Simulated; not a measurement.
# Density of states of CdO

Space group Pm-3m (No. 221). a = 2.933 Å, b = 2.933 Å, c = 2.933 Å, α = 90.00°, β = 90.00°, γ = 90.00°
```
atom  site  symmetry       x       y       z
  Cd    1a      m-3m  0.0000  0.0000  0.0000
   O    1b      m-3m  0.5000  0.5000  0.5000
```

The runs use the primitive cell with vectors (2.933, 0.000, 0.000), (0.000, 2.933, 0.000), (0.000, 0.000, 2.933) Å, to which the k mesh refers.

The structure comes from a relaxation in the same program, started in the CsCl type, and has space group Pm-3m. Whether it is a known phase or the ground state wasn't checked.

These are results of an electronic-structure code, DFT, PBE, all-electron LAPW, scalar-relativistic, not measurements.

Sampling and basis: a Γ-centred 13×13×13 k mesh, Fermi–Dirac smearing of 0.03 eV, basis error target 0.25 meV/atom, no spin polarisation.

States per eV and cell, averaged over 0.6 eV, from -8.8 to 5.4 eV, with energies (bin centres) from the Fermi level; empty bins are left out. The partial columns, the largest 4 alone, are projections on Löwdin-orthogonalised atomic shells (those that the program's projection atoms carry: the occupied ones and, for some elements, an empty d or f shell; other empty shells have no column), summed over atoms of an element. Weights on diffuse s and p shells depend on that basis and aren't pure angular character.

```csv
E (eV),total,Cd 4d,O 2p,Cd 5s,O 2s
-8.6,0.01,0.01,0.00,0.00,0.00
-8.0,4.48,4.17,0.22,0.08,0.01
-7.4,6.28,5.90,0.27,0.05,0.05
-6.8,5.52,5.43,0.05,0.01,0.03
-6.2,0.38,0.38,0.00,0.00,0.00
-4.4,0.50,0.11,0.24,0.14,0.01
-3.8,1.95,0.18,1.12,0.54,0.08
-3.2,0.79,0.04,0.57,0.12,0.02
-2.6,0.84,0.05,0.69,0.04,0.01
-2.0,1.28,0.07,1.12,0.01,0.01
-1.4,0.95,0.04,0.85,0.01,0.00
-0.8,1.91,0.10,1.76,0.00,0.00
-0.2,1.80,0.06,1.71,0.00,0.00
0.4,0.03,0.00,0.02,0.01,0.00
1.0,0.06,0.00,0.03,0.02,0.01
1.6,0.10,0.00,0.05,0.04,0.01
2.2,0.15,0.00,0.07,0.06,0.01
2.8,0.23,0.00,0.11,0.10,0.01
3.4,0.55,0.01,0.18,0.33,0.01
4.0,1.59,0.01,0.42,1.05,0.01
4.6,0.58,0.00,0.14,0.36,0.00
5.2,0.02,0.00,0.00,0.01,0.00
```

Problem. Where is the centre of the filled Cd 4d states between -14 eV and the top of the filled states?

Solution. -7.14 eV from the Fermi level.

The run behind this (2 atoms in its input) needed 24 s (wall time) on one thread of Arm Neoverse V2, with a peak memory of 0.43 GiB. The command was `dft run input.yaml --threads 1 --pin off --max-ram 2048MiB --backend cpu --events-out ev --progress --plain --runs-dir out`. The host was shared, so the time is rough. The program was a development build.
